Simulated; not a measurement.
**AlH3: start and end of a relaxation**

Recipe of this trial structure of AlH3: 6-connected net, bridging atoms on its edges, bridges bent (P4_132, No. 213). The dimensions are guesses.

start.cif

```cif
data_structure
_symmetry_space_group_name_H-M 'P4_132'
_symmetry_Int_Tables_number 213
_cell_length_a 5.5346
_cell_length_b 5.5346
_cell_length_c 5.5346
_cell_angle_alpha 90.000
_cell_angle_beta 90.000
_cell_angle_gamma 90.000
_cell_volume 169.54
loop_
_atom_site_label
_atom_site_type_symbol
_atom_site_symmetry_multiplicity
_atom_site_Wyckoff_symbol
_atom_site_fract_x
_atom_site_fract_y
_atom_site_fract_z
_atom_site_occupancy
Al1 Al 4 a 0.87500 0.12500 0.62500 1
H1 H 12 d 0.62500 0.29472 0.54472 1
```

The calculation used an electronic-structure code, DFT PBE, scalar-relativistic, plane waves, PAW. Cutoff 420 eV, Gaussian smearing, Γ-centred meshes. Cell and atoms relax on a converged mesh. The steps can't lower the symmetry of their start. No spin polarisation.

end.cif

```cif
data_structure
_symmetry_space_group_name_H-M 'P4_132'
_symmetry_Int_Tables_number 213
_cell_length_a 5.5304
_cell_length_b 5.5304
_cell_length_c 5.5304
_cell_angle_alpha 90.000
_cell_angle_beta 90.000
_cell_angle_gamma 90.000
_cell_volume 169.15
loop_
_atom_site_label
_atom_site_type_symbol
_atom_site_symmetry_multiplicity
_atom_site_Wyckoff_symbol
_atom_site_fract_x
_atom_site_fract_y
_atom_site_fract_z
_atom_site_occupancy
Al1 Al 4 a 0.87500 0.12500 0.62500 1
H1 H 12 d 0.62500 0.29605 0.54605 1
```

The symmetry stays P4_132 (No. 213). The volume per atom stays near 10.6 Å³. The shortest distance stays 1.73 Å (Al–H).

```
Volume per atom                           : 10.57 Å³
Density                                   : 1.18 g/cm³
Formation energy                          : +0.056 eV/atom
Gap on the 4×4×4 mesh of the 16-atom cell : 3.49 eV
```

Energies over the elements count from the elements' standard structures at the same level (H₂ as a molecule), with no fitted energy shifts. It can't be a ground state, since the elements alone are lower.

The last run used Gaussian smearing of 0.02 eV. Kohn–Sham gaps at this level usually fall short of measured ones. With hydrogen, zero-point motion can shift formation energies by some tens of meV/atom. A later test with randomly moved atoms led to a structure 9 meV/atom lower, so this end is a saddle point or a shallow minimum. In all, the 2 runs took 19 s on 1 thread of Arm Neoverse V1 (shared host).
